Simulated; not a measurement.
**Two states of CaCuO₂**

```yaml
crystal:
  lattice:
    - [4.90757, 0.00000, 0.00000]
    - [-0.04954, 3.83431, 0.00000]
    - [0.00000, 0.00000, 10.37196]
  atoms:
    - { symbol: Ca, position: [0.19664, 0.55386, 0.15165] }
    - { symbol: Cu, position: [0.67562, 0.99838, 0.20442] }
    - { symbol: O, position: [0.38513, 0.96402, 0.05069] }
    - { symbol: O, position: [0.68113, 0.51881, 0.20134] }
```

Single point with r2SCAN. Cutoff 500 eV, PAW datasets, 4×5×1 (shifted by 0.5, 0, 0 steps) k mesh, gaussian filling (width 0.086 eV).

State A: no moments (no spin polarisation). State B: Cu2 down, O3 down (collinear spin).

Q: Compare the two self-consistent states.

A: State B is lower by 72.6 meV an atom at zero smearing; in free energy at this smearing B lies -69.2 meV an atom from A.

```csv
state,free energy (meV/atom),largest moment in a small sphere (μB),net moment (μB/cell),gap on mesh (eV),pressure (GPa),largest force (eV/Å)
A,69.2,0.00,0.00,metal,-3.4,2.48
B,0.0,0.49,1.00,0.70,-3.2,2.18
```

Origin: a slab in vacuum, so it need not be a known compound. Caveats: the exchange-correlation potential is rough where the density is thin; an odd or shifted mesh can miss the band edges, so this level's true gap may be smaller; atoms or cell far from equilibrium; stress is the mean over slab and vacuum; odd electron count without spin polarisation, so a magnetic state may lie lower; the k mesh is coarse if the cell is a metal.

Time and hardware: of two timed runs behind this (inputs of 4 atoms), the shorter took 87 s of wall time and the longer 2.2 min, on one thread (processor not recorded). The program was a development build.
